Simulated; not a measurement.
Method: DFT PBE, scalar-relativistic, plane waves, PAW. All cells share a 420 eV cutoff and Γ-centred k meshes spaced at most about 0.3 Å⁻¹ (about 0.25 or finer for metals, 2π included). No spin polarisation in the final relaxations.

Each of these unrelaxed guesses is relaxed in cell and atoms within its symmetry. A guess keeps its type if space group and coordination stay and the shape of the cell changes little (axis ratios within about 15 %, angles within 6°); the volume may change.

1. GeP5

```cif
data_structure
_symmetry_space_group_name_H-M 'P-6m2'
_symmetry_Int_Tables_number 187
_cell_length_a 5.9568
_cell_length_b 5.9568
_cell_length_c 4.0670
_cell_angle_alpha 90.000
_cell_angle_beta 90.000
_cell_angle_gamma 120.000
_cell_volume 124.98
loop_
_atom_site_label
_atom_site_type_symbol
_atom_site_symmetry_multiplicity
_atom_site_Wyckoff_symbol
_atom_site_fract_x
_atom_site_fract_y
_atom_site_fract_z
_atom_site_occupancy
Ge1 Ge 1 f 0.66667 0.33333 0.50000 1
P1 P 3 j 0.15211 0.84789 0.00000 1
P2 P 1 c 0.33333 0.66667 0.00000 1
P3 P 1 b 0.00000 0.00000 0.50000 1
```

2. Ti3NO2 (collinear spin from parallel moments)

```cif
data_structure
_symmetry_space_group_name_H-M 'P-3m1'
_symmetry_Int_Tables_number 164
_cell_length_a 3.2258
_cell_length_b 3.2258
_cell_length_c 7.9016
_cell_angle_alpha 90.000
_cell_angle_beta 90.000
_cell_angle_gamma 120.000
_cell_volume 71.21
loop_
_atom_site_label
_atom_site_type_symbol
_atom_site_symmetry_multiplicity
_atom_site_Wyckoff_symbol
_atom_site_fract_x
_atom_site_fract_y
_atom_site_fract_z
_atom_site_occupancy
Ti1 Ti 2 d 0.33333 0.66667 0.66667 1
Ti2 Ti 1 a 0.00000 0.00000 0.00000 1
N1 N 1 b 0.00000 0.00000 0.50000 1
O1 O 2 d 0.33333 0.66667 0.16667 1
```

3. Be3TeO2

```cif
data_structure
_symmetry_space_group_name_H-M 'Cmmm'
_symmetry_Int_Tables_number 65
_cell_length_a 4.6107
_cell_length_b 8.2978
_cell_length_c 3.8050
_cell_angle_alpha 90.000
_cell_angle_beta 90.000
_cell_angle_gamma 90.000
_cell_volume 145.57
loop_
_atom_site_label
_atom_site_type_symbol
_atom_site_symmetry_multiplicity
_atom_site_Wyckoff_symbol
_atom_site_fract_x
_atom_site_fract_y
_atom_site_fract_z
_atom_site_occupancy
Be1 Be 4 i 0.00000 0.32204 0.00000 1
Be2 Be 2 c 0.50000 0.00000 0.50000 1
Te1 Te 2 a 0.00000 0.00000 0.00000 1
O1 O 4 f 0.75000 0.25000 0.50000 1
```

4. SbTe2O3

```cif
data_structure
_symmetry_space_group_name_H-M 'P6/mmm'
_symmetry_Int_Tables_number 191
_cell_length_a 6.2798
_cell_length_b 6.2798
_cell_length_c 3.3984
_cell_angle_alpha 90.000
_cell_angle_beta 90.000
_cell_angle_gamma 120.000
_cell_volume 116.06
loop_
_atom_site_label
_atom_site_type_symbol
_atom_site_symmetry_multiplicity
_atom_site_Wyckoff_symbol
_atom_site_fract_x
_atom_site_fract_y
_atom_site_fract_z
_atom_site_occupancy
Sb1 Sb 1 a 0.00000 0.00000 0.00000 1
Te1 Te 2 c 0.33333 0.66667 0.00000 1
O1 O 3 g 0.50000 0.00000 0.50000 1
```

Problem. Which guesses survive the relaxation?

Solution. Guesses 2 and 4 keep their type.

```tsv
guess	kept	start group	end group	V start (Å³/atom)	V end	b/a and c/a, end over start	nearest neighbours start	nearest neighbours end
1	no	P-6m2	P-6m2	20.8	20.7	1.00, 0.64	Ge 15, P 1/3/6	Ge 2, P 3/6
2	yes	P-3m1	P-3m1	11.9	9.8	1.00, 1.06	N 6, O 6, Ti 6	N 6, O 6, Ti 6
3	no	Cmmm	Cmmm	12.1	13.8	1.56, 0.65	Be 8, O 8, Te 18	Be 4/6, O 4, Te 6
4	yes	P6/mmm	P6/mmm	19.3	16.1	1.00, 1.08	O 4, Sb 20, Te 6	O 4, Sb 20, Te 6
```

Neighbours count within 15 % of an atom's shortest distance; end groups are read at 0.02 Å (0.05 Å in metals).

No dispersion correction is applied, so the spacing and binding between layers, chains or molecules are poorly described (Be3TeO2 Cmmm). Spin–orbit coupling, which can matter for Sb and Te, is left out. In GeP5 P-6m2, Ti3NO2 P-3m1, SbTe2O3 P6/mmm an odd number of electrons in the primitive cell allows no gap without spin; a larger cell or a magnetic state could open one. A magnetic state wasn't ruled out in cells without spin, among them GeP5 P-6m2, SbTe2O3 P6/mmm. Cells relaxed within their symmetry can be saddle points.

In counts of neighbours, a slash parts the counts of unlike sites.

Timing: 4 of the runs behind this (PBE cell relaxation; inputs of 6 atoms) needed 1.7 to 8.1 min of wall time each, on one thread of Intel Xeon at 2.5 GHz (Skylake/Cascade Lake). Launch command: `dft run input.yaml --threads 1 --pin off --max-ram 2560MiB --backend cpu --events-out ev --progress --plain --runs-dir out`. The hosts were shared, so the times are rough. The program was a development build.
